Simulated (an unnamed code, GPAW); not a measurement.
## A script for MgBr₂ (PBE in single-zeta orbitals)

These are simulated results from GPAW 26.7.0, not measurements. The cell was built from a prototype and was relaxed with r2SCAN in plane waves (unnamed code). Not every such cell is a known phase. All runs are without spin polarisation.

The symmetry is Fm-3m (No. 225, cubic); conventional cell a = 6.803 Å, 26.23 Å³ an atom. Around Mg lie 8 Br at 2.95 Å; around Br lie 4 Mg at 2.95 Å.

The basis is minimal: single zeta, one radial function for each shell that the log's basis lists. It describes the filled bands fairly and the empty ones poorly.

The script, run.py:

```python
import json
from ase import Atoms
from gpaw import GPAW, PW, FermiDirac

atoms = Atoms(['Mg', 'Br', 'Br'],
              cell=[[0.0, 3.401302, 3.401302], [3.401302, 0.0, 3.401302], [3.401302, 3.401302, 0.0]],
              scaled_positions=[[0.0, -0.0, -0.0], [0.25, 0.25, 0.25], [0.75, 0.75, 0.75]],
              pbc=True)
calc = GPAW(mode='lcao', basis='sz(dzp)', h=0.2, xc='PBE', kpts={'size': (4, 4, 4), 'gamma': True},
            occupations=FermiDirac(0.02), maxiter=100, legacy_gpaw=True, txt='gpaw.txt')
atoms.calc = calc
res = {'energy': atoms.get_potential_energy(force_consistent=True)}
res['electrons'] = calc.get_number_of_electrons()
res['k'] = calc.get_ibz_k_points().tolist()
res['levels'] = [calc.get_eigenvalues(kpt=i).tolist() for i in range(len(res['k']))]
points = [[0.0, 0.0, 0.0], [0.5, 0.0, 0.5], [0.625, 0.25, 0.625], [0.375, 0.375, 0.75], [0.5, 0.5, 0.5], [0.5, 0.25, 0.75], [0.0, 0.5, 0.5]]
bands = calc.fixed_density(kpts=points, symmetry='off', txt='bands.txt')
res['points'] = [bands.get_eigenvalues(kpt=i).tolist() for i in range(len(points))]
json.dump(res, open('results.json', 'w'))
print('free energy (eV):', round(res['energy'], 5))
```

Command: `python run.py`.

The log gpaw.txt, trimmed of paths, versions and times, then the last line on the terminal. An iter line gives the energy in eV and the logarithms of the changes of orbitals (plane waves alone) and density (c: converged):

```
___ ___ ___ _ _ _
 |   |   |_  | | | |

 | | | | | . | | | |

 |__ |  _|___|_____|  26.7.0
 |___|_|

Input parameters:
  basis: sz(dzp)
  h: 0.2
  kpts: {gamma: True,
         size: (4, 4, 4)}
  maxiter: 100
  mode: lcao
  occupations: {fixmagmom: False,
                name: fermi-dirac,
                width: 0.02}
  xc: PBE

System changes: positions, numbers, cell, pbc, initial_charges, initial_magmoms

Initialize ...

species:
  Mg:
    name:    Magnesium
    Z:       12.0
    valence: 10
    core:    2
    charge:  0.0  # [|e|]
    compensation charges:
      type: gauss
      rc: 0.33  # [Å]
      lmax: 2
    cutoffs:
      filter: 1.86  # [Å]
      core: 0.54  # [Å]
    projectors
    | kind |    occ | energy [eV] | rcut [Å] |

    |------|--------|-------------|----------|

    |   2s |  2.000 |     -79.840 |    1.090 |

    |   3s |  2.000 |      -4.705 |    1.090 |

    |   2p |  6.000 |     -46.613 |    1.085 |

    |   3p |  0.000 |      -1.330 |    1.085 |

    |    d |        |       0.000 |    1.037 |

    LCAO basis set for Mg:
      Name: sz(dzp)
      Number of radial functions: 4
      Number of spherical harmonics: 8
        l=0, rc=2.7969 Bohr: 2s-sz confined orbital
        l=0, rc=9.2344 Bohr: 3s-sz confined orbital
        l=1, rc=3.1406 Bohr: 2p-sz confined orbital
        l=1, rc=12.7188 Bohr: 3p-sz confined orbital
      Number of RI-basis functions 0

  Br:
    name:    Bromine
    Z:       35.0
    valence: 7
    core:    28
    charge:  0.0  # [|e|]
    compensation charges:
      type: gauss
      rc: 0.35  # [Å]
      lmax: 2
    cutoffs:
      filter: 1.98  # [Å]
      core: 2.38  # [Å]
    projectors
    | kind |    occ | energy [eV] | rcut [Å] |

    |------|--------|-------------|----------|

    |   4s |  2.000 |     -20.121 |    1.111 |

    |   4p |  5.000 |      -7.861 |    1.111 |

    |    s |        |       7.091 |    1.111 |

    |    p |        |      19.351 |    1.111 |

    |    d |        |       0.000 |    1.111 |

    LCAO basis set for Br:
      Name: sz(dzp)
      Number of radial functions: 2
      Number of spherical harmonics: 4
        l=0, rc=5.3594 Bohr: 4s-sz confined orbital
        l=1, rc=6.8125 Bohr: 4p-sz confined orbital
      Number of RI-basis functions 0

Reference energy: -147254.140347  # eV

Spin-paired calculation

Convergence criteria:
 Maximum [total energy] change in last 3 cyles: 0.0005 eV / valence electron
 Maximum integral of absolute [dens]ity change: 0.0001 electrons / valence electron
 Maximum integral of absolute [eigenst]ate change: 4e-08 eV^2 / valence electron
 Maximum number of scf [iter]ations: 100
 (Square brackets indicate name in SCF output, whereas a 'c' in
 the SCF output indicates the quantity has converged.)

Symmetries present (total): 48

  ( 1  0  0)  ( 1  0  0)  ( 1  0  0)  ( 1  0  0)  ( 1  0 -1)  ( 1  0 -1)
  ( 1  0 -1)  ( 1 -1  0)  ( 0  1  0)  ( 0  0  1)  ( 1  0  0)  ( 1 -1  0)
  ( 1 -1  0)  ( 1  0 -1)  ( 0  0  1)  ( 0  1  0)  ( 1 -1  0)  ( 1  0  0)

  ( 1  0 -1)  ( 1  0 -1)  ( 1 -1  0)  ( 1 -1  0)  ( 1 -1  0)  ( 1 -1  0)
  ( 0  1 -1)  ( 0  0 -1)  ( 1  0  0)  ( 1  0 -1)  ( 0 -1  1)  ( 0 -1  0)
  ( 0  0 -1)  ( 0  1 -1)  ( 1  0 -1)  ( 1  0  0)  ( 0 -1  0)  ( 0 -1  1)

  ( 0  1  0)  ( 0  1  0)  ( 0  1  0)  ( 0  1  0)  ( 0  1 -1)  ( 0  1 -1)
  ( 1  0  0)  ( 0  1 -1)  ( 0  0  1)  (-1  1  0)  ( 1  0 -1)  ( 0  1  0)
  ( 0  0  1)  (-1  1  0)  ( 1  0  0)  ( 0  1 -1)  ( 0  0 -1)  (-1  1  0)

  ( 0  1 -1)  ( 0  1 -1)  ( 0  0  1)  ( 0  0  1)  ( 0  0  1)  ( 0  0  1)
  ( 0  0 -1)  (-1  1  0)  ( 1  0  0)  ( 0  1  0)  ( 0 -1  1)  (-1  0  1)
  ( 1  0 -1)  ( 0  1  0)  ( 0  1  0)  ( 1  0  0)  (-1  0  1)  ( 0 -1  1)

  ( 0  0 -1)  ( 0  0 -1)  ( 0  0 -1)  ( 0  0 -1)  ( 0 -1  1)  ( 0 -1  1)
  ( 1  0 -1)  ( 0  1 -1)  ( 0 -1  0)  (-1  0  0)  ( 1 -1  0)  ( 0  0  1)
  ( 0  1 -1)  ( 1  0 -1)  (-1  0  0)  ( 0 -1  0)  ( 0 -1  0)  (-1  0  1)

  ( 0 -1  1)  ( 0 -1  1)  ( 0 -1  0)  ( 0 -1  0)  ( 0 -1  0)  ( 0 -1  0)
  ( 0 -1  0)  (-1  0  1)  ( 1 -1  0)  ( 0  0 -1)  ( 0 -1  1)  (-1  0  0)
  ( 1 -1  0)  ( 0  0  1)  ( 0 -1  1)  (-1  0  0)  ( 1 -1  0)  ( 0  0 -1)

  (-1  1  0)  (-1  1  0)  (-1  1  0)  (-1  1  0)  (-1  0  1)  (-1  0  1)
  ( 0  1  0)  ( 0  1 -1)  (-1  0  1)  (-1  0  0)  ( 0  0  1)  ( 0 -1  1)
  ( 0  1 -1)  ( 0  1  0)  (-1  0  0)  (-1  0  1)  ( 0 -1  1)  ( 0  0  1)

  (-1  0  1)  (-1  0  1)  (-1  0  0)  (-1  0  0)  (-1  0  0)  (-1  0  0)
  (-1  1  0)  (-1  0  0)  ( 0  0 -1)  ( 0 -1  0)  (-1  1  0)  (-1  0  1)
  (-1  0  0)  (-1  1  0)  ( 0 -1  0)  ( 0  0 -1)  (-1  0  1)  (-1  1  0)

64 k-points: 4 x 4 x 4 Monkhorst-Pack grid + [1/8,1/8,1/8]
8 k-points in the irreducible part of the Brillouin zone
       k-points in crystal coordinates                weights
   0:     0.00000000    0.00000000    0.00000000          1/64
   1:     0.25000000    0.25000000    0.00000000          6/64
   2:     0.25000000    0.25000000    0.25000000          8/64
   3:     0.50000000    0.25000000   -0.25000000          6/64
   4:     0.50000000    0.25000000    0.25000000         12/64
   5:     0.50000000    0.50000000    0.00000000          3/64
   6:     0.50000000    0.50000000    0.25000000         24/64
   7:     0.50000000    0.50000000    0.50000000          4/64

Wave functions: LCAO
  Diagonalizer: Serial LAPACK
  Atomic Correction: dense with blas
  Data-type: complex

Occupation numbers: Fermi-Dirac:
  width: 0.0200  # eV

Eigensolver
   LCAO using direct dense diagonalizer

Densities:
  Coarse grid: 20*20*20 grid
  Fine grid: 40*40*40 grid
  Total Charge: 0.000000

Density mixing:
  Method: separate
  Backend: msr1
  Linear mixing parameter: 0.05
  old densities: 10
  Width of damping distribution: 1.1
  Damping of long wavelength oscillations: 20

Hamiltonian:
  XC and Coulomb potentials evaluated on a 40*40*40 grid
  Using the PBE Exchange-Correlation functional
  Interpolation: tri-quintic (5. degree polynomial)
  Poisson solver: FastPoissonSolver using
    Stencil: 12*3+1=37 point O(h^6) finite-difference Laplacian
    FFT axes: [np.int64(0), np.int64(1), np.int64(2)]
    FST axes: []

XC parameters: PBE with 2 nearest neighbor stencil

Total number of cores used: 1

Number of atoms: 3
Number of atomic orbitals: 16
Number of bands in calculation: 16
Number of valence electrons: 24
Bands to converge: occupied
Positions:
   0 Mg     0.000000    0.000000    0.000000    ( 0.0000,  0.0000,  0.0000)
   1 Br     1.700651    1.700651    1.700651    ( 0.0000,  0.0000,  0.0000)
   2 Br     5.101953    5.101953    5.101953    ( 0.0000,  0.0000,  0.0000)

Unit cell:
           periodic     x           y           z      points  spacing
  1. axis:    yes    0.000000    3.401302    3.401302    20     0.1964
  2. axis:    yes    3.401302    0.000000    3.401302    20     0.1964
  3. axis:    yes    3.401302    3.401302    0.000000    20     0.1964

  Lengths:   4.810167   4.810167   4.810167
  Angles:   60.000000  60.000000  60.000000

Effective grid spacing dv^(1/3) = 0.2143

iter:   1    -7.145889        c
iter:   2    -7.096469        c -1.30
iter:   3    -6.828416        c -1.34
iter:   4    -6.827205        c -2.13
iter:   5    -6.826755c       c -2.39
iter:   6    -6.826750c       c -3.65
iter:   7    -6.826749c       c -4.54c

Converged after 7 iterations.

Energy contributions relative to reference atoms: (reference = -147254.140347)

Kinetic:        +36.110232
Potential:      -31.465738
External:        +0.000000
XC:             -11.552097
Entropy (-ST):   -0.000000
Local:           +0.080855
SIC:             +0.000000
--------------------------
Free energy:     -6.826749
Extrapolated:    -6.826749

Showing only first 2 kpts
 Kpt  Band  Eigenvalues  Occupancy
  0    10      1.90172    2.00000
  0    11      1.90386    2.00000
  0    12      4.39386    0.00000
  0    13      8.21836    0.00000

  1    10      2.22728    2.00000
  1    11      2.22875    2.00000
  1    12      6.13322    0.00000
  1    13      7.93183    0.00000

Fermi level: 3.48957

Gap: 1.447 eV
Transition (v -> c):
  (s=0, k=5, n=11, [0.50, 0.50, 0.00]) -> (s=0, k=0, n=12, [0.00, 0.00, 0.00])
Direct/indirect transitions are different
Direct gap: 2.490 eV
Transition at: (s=0, k=0, n=11, [0.00, 0.00, 0.00])

free energy (eV): -6.82675
```

The gap in the log is over the mesh alone; results.json adds the listed points. PBE in single-zeta orbitals gives a gap of 1.45 eV. On the same cell, plane-wave PBE (unnamed code, 6×6×6 k points and the special points) gives a gap of 1.78 eV and r2SCAN a gap of 2.59 eV; on shared hosts these took about 1.7 and 4.1 core-seconds on the 3-atom cell. Semilocal gaps usually lie below measured ones.

Spin-orbit coupling is left out.
